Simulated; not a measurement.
ThS₂ in the fluorite structure

The computed numbers are results of PBE with spin–orbit coupling (two-component spinors) in a plane-wave PAW code at 420 eV, 6×6×6 k-mesh, Gaussian smearing of 0.05 eV. The datasets are the program's generated set soft_2.

```yaml
crystal:
  lattice:
    - [0.00000, 3.33676, 3.33676]
    - [3.33676, 0.00000, 3.33676]
    - [3.33676, 3.33676, 0.00000]
  atoms:
    - { symbol: Th, position: [0.00000, 0.00000, 0.00000] }
    - { symbol: S, position: [0.25000, 0.25000, 0.25000] }
    - { symbol: S, position: [0.75000, 0.75000, 0.75000] }
```

This is a trial structure; measured cells of the compound in the Crystallography Open Database are in space group Pnma.

Cell and atoms are those of this level's equilibrium.

The cell has space group Fm-3m (read at 0.01 Å). In it the stress is 0.00, 0.00, 0.00, 0.00, 0.00, 0.00 GPa and the largest force component 0.000 eV/Å. Each change below starts from this cell, without further relaxation. Stress is in GPa, positive in compression, in the order xx, yy, zz, yz, xz, xy; energies are counted from the cell above.

Q: What happens when atom 1 (Th) is moved by 0.12 Å along y?

A: The energy changes by 45.3 meV per cell, and the force on it along the shift is -0.757 eV/Å (−F/u = 6.31 eV/Å²). Stress: 0.50, 0.22, 0.50, 0.00, 0.00, 0.00.
```
atom  Fx (eV/Å)      Fy     Fz
 Th1      0.000  -0.757  0.000
  S2      0.000   0.379  0.000
  S3      0.000   0.379  0.000
```
In a harmonic crystal the energy would rise by −½F·u = ½ × 6.31 × 0.12² eV = 45.4 meV, which matches.

Q: What stress follows from an engineering strain of 1 % in yy, atoms carried along?

A: -0.47, -1.67, -0.47, 0.00, 0.00, 0.00 GPa; the energy changes by 3.9 meV per cell.
The change of the stress over the strain gives a clamped-atom stiffness of about 167 GPa for this component, a secant value that lies under the elastic constant in tension and over it in compression, by several per cent for each per cent of strain.
In a harmonic crystal the energy would rise by V(½Cε² − σ₀ε), with σ₀ the stress of the unstrained cell, = 3.9 meV, which matches.

Timing: 3 timed runs behind this (inputs of 3 atoms) took 8.9 to 28 s of wall time each, on 4 threads (processor not recorded). The program was a development build.
